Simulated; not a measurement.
Theory: DFT PBE, scalar-relativistic, plane waves, PAW, and for the lanthanide a 4f-in-core norm-conserving potential. Settings: cutoff 660 eV, Γ-centred meshes spaced at most about 0.3 Å⁻¹, and about 0.25 Å⁻¹ or finer for metals (2π included), Gaussian smearing. No spin polarisation.

Each guess is relaxed in cell and atoms at zero pressure, on a coarse mesh first where it starts far from rest and then on a converged one. The steps can't lower the symmetry of the start, but it can rise. Energies are static (0 K, no zero-point motion).

Two unrelaxed guesses for Pr3Br2:

A.

```cif
data_structure
_symmetry_space_group_name_H-M 'Pm-3m'
_symmetry_Int_Tables_number 221
_cell_length_a 4.7209
_cell_length_b 4.7209
_cell_length_c 4.7209
_cell_angle_alpha 90.000
_cell_angle_beta 90.000
_cell_angle_gamma 90.000
_cell_volume 105.21
loop_
_atom_site_label
_atom_site_type_symbol
_atom_site_symmetry_multiplicity
_atom_site_Wyckoff_symbol
_atom_site_fract_x
_atom_site_fract_y
_atom_site_fract_z
_atom_site_occupancy
Pr1 Pr 3 c 0.00000 0.50000 0.50000 1
Br1 Br 1 a 0.00000 0.00000 0.00000 1
Br2 Br 1 b 0.50000 0.50000 0.50000 1
```

B.

```cif
data_structure
_symmetry_space_group_name_H-M 'P4/mmm'
_symmetry_Int_Tables_number 123
_cell_length_a 5.1096
_cell_length_b 5.1096
_cell_length_c 7.2268
_cell_angle_alpha 90.000
_cell_angle_beta 90.000
_cell_angle_gamma 90.000
_cell_volume 188.68
loop_
_atom_site_label
_atom_site_type_symbol
_atom_site_symmetry_multiplicity
_atom_site_Wyckoff_symbol
_atom_site_fract_x
_atom_site_fract_y
_atom_site_fract_z
_atom_site_occupancy
Pr1 Pr 1 c 0.50000 0.50000 0.00000 1
Pr2 Pr 2 e 0.50000 0.00000 0.50000 1
Br1 Br 2 g 0.00000 0.00000 0.81337 1
```

Question: Where do they end, and which end is lower?

Answer: B ends lower, by 0.37 eV/atom. A: Pm-3m at 21.0 Å³/atom → Pm-3m at 36.2 Å³/atom; B: P4/mmm at 37.7 Å³/atom → P4/mmm at 33.2 Å³/atom. Counting Br atoms around Pr (those within 1.25 times the shortest such distance or 1.15 times the sum of covalent radii, 1.27 where that leaves under three; a plus sign parts nearer from farther groups; the shortest distance is added where it exceeds 1.18 times the sum of covalent radii; a slash parts the counts of unlike sites), the end of A has Pr 2+4 and the end of B has Pr 4/8 from 3.9 Å. End of A. Conventional cell: a = 5.656 Å. Pr is surrounded by 2 Br at 2.83 Å, 4 Br at 4.00 Å and 8 Pr at 4.00 Å; around Br on its first site lie 12 Pr at 4.00 Å; Br on its second site has 6 Pr at 2.83 Å. End of B. Conventional cell: a = 4.998 Å, c = 6.649 Å. Around Pr on a site of symmetry 4/mmm lie 8 Br at 3.87 Å and 8 Pr at 4.16 Å; around Pr on a site of symmetry mmm lie 4 Br at 3.04 Å, 4 Pr at 3.53 Å and 4 Pr at 4.16 Å; Br is surrounded by 4 Pr at 3.04 Å, 1 Br at 3.18 Å, 1 Br at 3.47 Å and 4 Pr at 3.87 Å.

Ends held by symmetry can be saddle points. Neither end is the lowest form computed: that has space group P-3m1 (No. 164) and lies 0.39 eV/atom below the better end. In P4/mmm, Pm-3m an odd number of valence electrons (the lanthanide is held trivalent, its 4f shell in the core) allows no gap without spin; another valence of the lanthanide, a larger cell or a magnetic state could open one. Some types were kept out of the candidates beforehand, so the set may lack a known form.

The lanthanide is trivalent by construction, without f bands, f moments or other valences.
